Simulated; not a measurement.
Formation energy of YbSi in the CsCl-type structure

Computed with an electronic-structure code (plane waves, PAW, 420 eV cutoff): PBE, scalar-relativistic, no spin polarisation, Γ-centred 10×10×10 mesh, 0.05 eV Gaussian smearing. The datasets are the program's generated set soft_2.

This is a trial structure made by placing the elements on a prototype's sites, so it needn't be the stable form.

It takes space group Pm-3m (No. 221, cubic). The conventional cell has a = 3.496 Å, b = 3.496 Å, c = 3.496 Å, α = 90.00°, β = 90.00°, γ = 90.00°. Yb (site symmetry m-3m) has 8 Si at 3.03 Å as nearest neighbours. Around Si (site symmetry m-3m) lie 8 Yb at 3.03 Å. (Neighbours are counted to 15 % beyond the shortest distance.)

The elements were computed in their standard states with the same datasets, cutoff and functional. Total energies depend on the potentials used, so only differences within one code and one set of settings carry meaning.

Energy of the relaxed cell (2 atoms, smearing extrapolated to zero): -14431.593 eV. Elements, in eV/atom: Yb -13795.026, Si -635.810.

Problem. What is the formation energy?

Solution. [-14431.593 − (1 × -13795.026 + 1 × -635.810)] / 2 = -0.38 eV/atom, or -37 kJ per mole of atoms.

The value is for 0 K, without zero-point energy. A negative value shows stability against the elements alone, not against other compounds or structures.

Without a U the 4f levels of Yb lie too near the Fermi level, so their share of the states there, and what hangs on it, is overstated. These numbers lack spin–orbit coupling. Spin polarisation wasn't allowed in this run, so with an open shell this may not be the ground state.

Time and hardware: the PBE single point behind this (2 atoms in its input) took 9.6 s of wall time on 2 threads of Arm Neoverse V1, with a peak memory of 0.35 GiB. Command: `dft run input.yaml --threads 2 --pin off --max-ram 2662MiB --backend cpu --events-out ev --progress --plain --runs-dir out`. The host was shared, and the program was a development build.
